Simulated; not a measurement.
## Two states of FeCuSO

```
Cu S Fe O
1.0
     3.87799    0.00179    0.00094
     0.00179    3.88292   -0.00485
     0.00213   -0.01098    8.77730
Cu S Fe O
2 2 2 2
Cartesian
  2.9330 0.9755 4.3498
  1.0083 2.8385 4.4164
  1.0006 0.9691 3.0069
  2.9076 2.9084 5.7271
  1.0125 2.8904 0.0115
  2.8799 0.9084 8.7489
  0.9947 0.9287 8.1087
  2.9078 2.8881 0.6793
```

Level: PBE, with U_eff = 2.37 eV on Cu d, U_eff = 4.77 eV on Fe d (all-electron-ortho-atomic projectors); 420 eV; 5×5×2 (shifted by 0.5, 0, 0 steps) mesh; fermi-dirac occupations (width 0.1 eV); the program, fixed geometry.

State A: Fe5 down, Fe6 up (collinear spin). State B: Fe5 up, Fe6 up (collinear spin).

Task: Compare the two self-consistent states.

Result: State A is lower by 27.3 meV an atom at zero smearing.

```
state  free energy (meV/atom)  largest moment in a small sphere (μB)  net moment (μB/cell)  gap on mesh (eV)  pressure (GPa)  largest force (eV/Å)
    A                     0.0                                   3.33                  0.00             metal            -1.4                  0.79
    B                    27.6                                   3.40                  8.37             metal            -0.5                  0.84
```

Origin: a strained cell with displaced atoms, so it need not be a known compound. Caveats: another magnetic order, which this cell may not hold, can open a gap; the k mesh is coarse if the cell is a metal.

Cost: of two timed runs behind this (inputs of 8 atoms), the shorter took 2.9 min of wall time and the longer 3 min, on one thread (processor not recorded). The program was a development build.
